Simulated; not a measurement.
## Two states of VF2

```
CELL_PARAMETERS angstrom
4.95274 0.00000 0.00000
0.00000 4.95274 0.00000
0.00000 0.00000 3.25569
ATOMIC_POSITIONS crystal
V 0.00000 0.00000 0.00000
V 0.50000 0.50000 0.50000
F 0.30400 0.30400 0.00000
F 0.69600 0.69600 0.00000
F 0.80400 0.19600 0.50000
F 0.19600 0.80400 0.50000
```

Level: r2SCAN, with U_eff = 5.26 eV on V d (all-electron-ortho-atomic projectors); 500 eV; 5×5×7 Γ-centred mesh; fermi-dirac occupations (width 0.0114 eV); the program, fixed geometry.

State A: V1 up, V2 down (collinear spin). State B: V1 up, V2 up (collinear spin).

Question: Compare the two self-consistent states.

Answer: State B is lower by 1.3 meV an atom at zero smearing.

```
state  free energy (meV/atom)  largest moment in a small sphere (μB)  net moment (μB/cell)  gap on mesh (eV)  pressure (GPa)  largest force (eV/Å)
    A                     1.3                                   2.35                  0.00              4.74            -1.6                  0.02
    B                     0.0                                   2.35                  6.00              3.72            -1.6                  0.02
```

Origin: a known structure type with other elements, at an estimated volume, so it need not be a known compound. Caveats: an odd or shifted mesh can miss the band edges, so this level's true gap may be smaller.

Run times: of two timed runs behind this (inputs of 6 atoms), the shorter needed 46 s of wall time and the longer 48 s, on one thread (processor not recorded). The program was a development build.
